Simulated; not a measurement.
Cd$_{2}$CuBr$_{4}$ in the program, settings compared

Run with:

```bash
dft run input.yaml --threads 1 --pin off --max-ram 2560MiB --backend cpu --events-out ev --progress --plain --runs-dir out
```

The input file (plane waves):

```yaml
crystal:
  lattice:
    - [6.180568, 3.285597, -0.031751]
    - [-2.19737, 3.523201, 0.023083]
    - [0.025394, -2.292142, 6.062402]
  atoms:
    - { symbol: Cd, position: [0.009427, 0.985164, 0.003324] }
    - { symbol: Cd, position: [0.508082, 0.506748, 0.000908] }
    - { symbol: Br, position: [0.126505, 0.408868, 0.742735] }
    - { symbol: Br, position: [0.647935, 0.835598, 0.736351] }
    - { symbol: Br, position: [0.391671, 0.132287, 0.257924] }
    - { symbol: Br, position: [0.849383, 0.598915, 0.243129] }
    - { symbol: Cu, position: [0.278926, 0.627837, 0.541905] }
kpoints:
  mp_grid: { grid: [3, 5, 3], shift: [0.0, 0.5, 0.5] }
magnetization:
  spin_polarized: false
scf:
  occupations: { method: fermi_dirac, width: 0.0959 }
hamiltonian:
  pseudopotentials: { kind: paw }
  xc: r2scan
total_charge: 2
basis:
  ecutwfc: 500
output:
  forces: true
  stress: true
  eigenvalues: true
```

Origin of the cell: a cell with a point defect, so it need not be a known compound.

Output of this run (shortened):

```
SCF iter   1: F=—  HF=-34365.557917 eV  Δρ=1.37e-1  dr2=2.81e1  dr2_τ=9.60e-2  defer=12
SCF iter   2: F=—  HF=-34430.476667 eV  Δρ=7.93e-1  dr2=1.03e3  dr2_τ=5.46e0  defer=51  recentre
SCF iter   3: F=—  HF=-34361.098038 eV  Δρ=1.04e-1  dr2=1.62e1  dr2_τ=7.31e-1
SCF iter   4: F=—  HF=-34357.368544 eV  Δρ=4.66e-2  dr2=3.96e0  dr2_τ=3.03e-2  defer=67
SCF iter   5: F=—  HF=-34357.010354 eV  Δρ=3.25e-2  dr2=1.94e0  dr2_τ=8.44e-3  defer=75
[… 4 lines left out …]
SCF iter  10: F=—  HF=-34356.771027 eV  Δρ=4.98e-4  dr2=6.26e-4  dr2_τ=2.63e-6  defer=75
SCF iter  11: F=—  HF=-34356.770964 eV  Δρ=3.02e-4  dr2=1.40e-4  dr2_τ=6.96e-7  defer=75
SCF iter  12: F=—  HF=-34356.770931 eV  Δρ=6.42e-5  dr2=5.64e-6  dr2_τ=1.05e-7  defer=75
SCF iter  13: F=—  HF=-34356.770803 eV  Δρ=9.77e-6  dr2=3.15e-7  dr2_τ=1.35e-8  defer=75
SCF iter  14: F=-34356.770803 eV  HF=-34356.770803 eV  Δρ=5.12e-6  dr2=9.67e-8  dr2_τ=1.48e-9
SCF 1 converged in 14 iterations: F = -34356.770803 eV  dr2 = 9.67e-8
SCF converged after 14 iterations
Free energy (F): -34356.770803 eV
Harris-Foulkes:  -34356.770803 eV  (|F-HF|=5.40e-8)
Internal energy: -34356.592514 eV  (E = F + TS)
E sigma→0 (E₀):  -34356.681658 eV
Entropy (-TS):   -0.178289 eV (-25.470 meV/atom)
Fermi energy:    5.452532 eV
--- Per-component energies (eV) ---
  E_band       = -1689.643459
  E_kinetic    = 1817.373500
  E_local      = -15190.026809  (includes V_loc(G=0)·N_el)
  E_nonlocal   = 751.322997
  E_hartree    = 6790.073866
  E_xc         = -1398.344361
  E_vxc        = -1037.601808  (∫ρ·V_xc dr)
  E_paw        = -18981.259704  (= ΣΔE_a)
  E_vpaw       = -1674.264058  (= ΣTr[D̂ρ^β])
  E_aug_tail   = 0.000158  (compensation charges beyond the density's cutoff)
  E_vtau       = 63.410733  (kinetic-family band-sum trace: ∫τ·v_τ [+ j·A + Jᵃ·Aᵃ] dr)
  E_ewald      = -8143.668739
  E_core_change = -2.063424  (= ΣΔE_core)
  E_smearing   = -0.178289  (= −TS)
  E_deformation_potential = 24.742856  (in the stress; not in F)
  Σ components = -34356.770803   (vs F -34356.770803, Δ=0.00e0)
--- Forces (eV/Å), atoms counted from 1 ---
[… 2 lines left out …]
  atom   3  Br    -0.171276    -1.291517     0.733118
  atom   4  Br    -0.846256    -0.209202    -0.298929
  atom   5  Br    -0.706463    -0.243319     0.173777
  atom   6  Br     1.151157     0.567370     0.271258
  atom   7  Cu     0.898717     1.493310    -1.228172
  max |Σ_I F_I| component: 6.85e-5 eV/Å
--- Stress (GPa, compression-positive) ---
       -1.622709       0.775847       0.327934
        0.775847       1.600564      -1.399546
        0.327934      -1.399545       1.692846
  P = ⅓ Tr σ = 0.5569 GPa (5.569 kbar)
```

The same input was run again with these changes:

1. `basis.xc_grid` default → 4
2. `accuracy` default → high
3. `scf.mixing.algorithm` default → broyden; `scf.mixing.beta` default → 0.5

| run | end | SCF iterations | P (GPa) | max force component (eV/Å) | gap on mesh (eV) | moment (μB) | ΔE(σ→0) (meV/atom) |
| --- | --- | --- | --- | --- | --- | --- | --- |
| base | converged | 14 | – | 1.493 | – | – | 0 |
| 1 | converged | 14 | – | 1.493 | – | – | 0.00 |
| 2 | converged | 18 | – | 1.493 | – | – | 0.00 |
| 3 | converged | 15 | – | 1.493 | – | – | 0.00 |

Energies are compared only where functional, datasets, charge and starting cell are the same.

Caveats of the base run: charged cell with a uniform background, whose pressure depends on convention; no moments, though an odd count or open d shells may carry them; the k mesh is coarse if the cell is a metal.

The base run ran for 130 s of wall time on 1 CPU thread(s) of a shared host, from the program's own first density.
